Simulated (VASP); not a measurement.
**VASP 6.6.1 run: InP**

INCAR

```
ENCUT = 520
PREC = Accurate
ALGO = VeryFast
IBRION = -1
EDIFF = 1E-7
LCHARG = .FALSE.
ISMEAR = -1
LREAL = .FALSE.
GGA = PE
NELM = 120
NBANDS = 16
LWAVE = .FALSE.
NELECT = 18.02
IMIX = 1
SIGMA = 0.02
LASPH = .TRUE.
ISIF = 2
NSW = 0
AMIX = 0.2
```

KPOINTS

```
KPOINTS created by Atomic Simulation Environment
0
Gamma
8 8 8
0 0 0
```

POSCAR

```
In P
 1.0000000000000000
     0.0056121965250001    2.9537876370250000    2.9537876370250475
     2.9537876370250000    0.0056121965250001    2.9537876370250475
     2.9593998336000000    2.9593998336000000    0.0000000000500952
 In  P
   1   1
Cartesian
 -0.0000000000000171 -0.0000000000000171  0.0020149493385045
  1.4796999167875169  1.4796999167875169  1.4748788691865429
```

The recommended PBE PAW datasets give the neutral cell 18 valence electrons.

Command

```
mpirun -np 1 vasp_std
```

Q: Predict the outcome of this run.

A: It converged. Results: pressure 2.5 GPa.

OSZICAR

```
N       E                     dE             d eps       ncg     rms          rms(c)
RMM:   1     0.103702411607E+03    0.10370E+03   -0.63376E+03  1520   0.104E+03
RMM:   2    -0.746520953172E+01   -0.11117E+03   -0.14777E+03  1520   0.237E+02
RMM:   3    -0.471754785520E+01    0.27477E+01   -0.12419E+02  1520   0.110E+02
RMM:   4    -0.818379268342E+01   -0.34662E+01   -0.31000E+01  1520   0.554E+01
RMM:   5    -0.862653815214E+01   -0.44275E+00   -0.13088E+01  1520   0.354E+01
RMM:   6    -0.868767337796E+01   -0.61135E-01   -0.11470E+01  1520   0.216E+01
RMM:   7    -0.874532435572E+01   -0.57651E-01   -0.90614E+00  1520   0.154E+01
RMM:   8    -0.871066626069E+01    0.34658E-01   -0.19103E+01  1520   0.127E+01
RMM:   9    -0.864277852707E+01    0.67888E-01    0.64463E-01  5123   0.813E+00
RMM:  10    -0.869089012127E+01   -0.48112E-01   -0.16790E-01  5189   0.208E+00
...
RMM:  43    -0.827531973468E+01   -0.88557E-06   -0.14762E-07  3352   0.245E-03    0.567E-03
RMM:  44    -0.827532038931E+01   -0.65463E-06   -0.10318E-07  3193   0.214E-03    0.473E-03
RMM:  45    -0.827532087466E+01   -0.48536E-06   -0.75385E-08  2984   0.182E-03    0.396E-03
RMM:  46    -0.827532123306E+01   -0.35840E-06   -0.56540E-08  2847   0.164E-03    0.332E-03
RMM:  47    -0.827532149764E+01   -0.26458E-06   -0.44047E-08  2586   0.141E-03    0.278E-03
RMM:  48    -0.827532169159E+01   -0.19395E-06   -0.34426E-08  2451   0.129E-03    0.234E-03
RMM:  49    -0.827532183428E+01   -0.14269E-06   -0.26908E-08  2151   0.111E-03    0.196E-03
RMM:  50    -0.827532193925E+01   -0.10497E-06   -0.21621E-08  2052   0.102E-03    0.165E-03
RMM:  51    -0.827532201660E+01   -0.77346E-07   -0.17145E-08  1686   0.904E-04
   1 F= -.82753220E+01 E0= -.82751494E+01  d E =-.345237E-03
```

The cell is charged and sits in a uniform background.

On sound settings PBE gives a gap of 0.57 eV on its mesh and a pressure of 1.6 GPa for the intended cell.

Time and hardware: the VASP run behind this (2 atoms in its input) took 95 s of wall time on one MPI rank of Intel Xeon 6975P-C. The host was shared with other jobs, which can slow a run.
